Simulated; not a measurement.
Two states of GdIr$_{2}$

```xyz
6
Lattice="0.2395 3.8066 3.7699 3.8376 0.1843 3.8250 3.7993 3.8235 0.2226" Properties=species:S:1:pos:R:3 pbc="T T T"
Gd    3.7220    0.4116    3.7520
Gd    2.0192    2.1777    2.0803
Ir    4.8033    4.9893    4.7445
Ir    4.9282    3.1965    2.9267
Ir    3.0380    2.8144    4.7112
Ir    3.0689    4.8688    3.0217
```

Method: r2SCAN, with U_eff = 5.9 eV on Gd f (all-electron-ortho-atomic projectors); PAW, plane waves to 500 eV, 4×4×4 (shifted by 0.5, 0, 0 steps) mesh, fermi-dirac occupations (width 0.1 eV), atoms fixed.

State A: Gd1 up, Gd2 down (collinear spin). State B: Gd1 up, Gd2 up (collinear spin).

Question: Which state is lower, and how do they differ?

Answer: State B is lower by 10.1 meV an atom at zero smearing.

| state | free energy (meV/atom) | largest moment in a small sphere (μB) | net moment (μB/cell) | gap on mesh (eV) | pressure (GPa) | largest force (eV/Å) |
| --- | --- | --- | --- | --- | --- | --- |
| A | 9.8 | 7.07 | 0.04 | metal | 23.7 | 3.07 |
| B | 0.0 | 7.12 | 14.15 | metal | 23.7 | 3.06 |

Origin: a strained cell with displaced atoms, so it need not be a known compound. Caveats: the k mesh is coarse if the cell is a metal; atoms or cell far from equilibrium.

Timing: of two timed runs behind this (inputs of 6 atoms), the shorter took 2.3 min of wall time and the longer 3.3 min, on 2 threads of Intel Xeon Platinum 8259CL (Skylake/Cascade Lake). Launch command: `dft run input.yaml --threads 2 --pin off --max-ram 5120MiB --backend cpu --events-out ev --progress --plain --runs-dir out`. The hosts were shared, and the program was a development build.
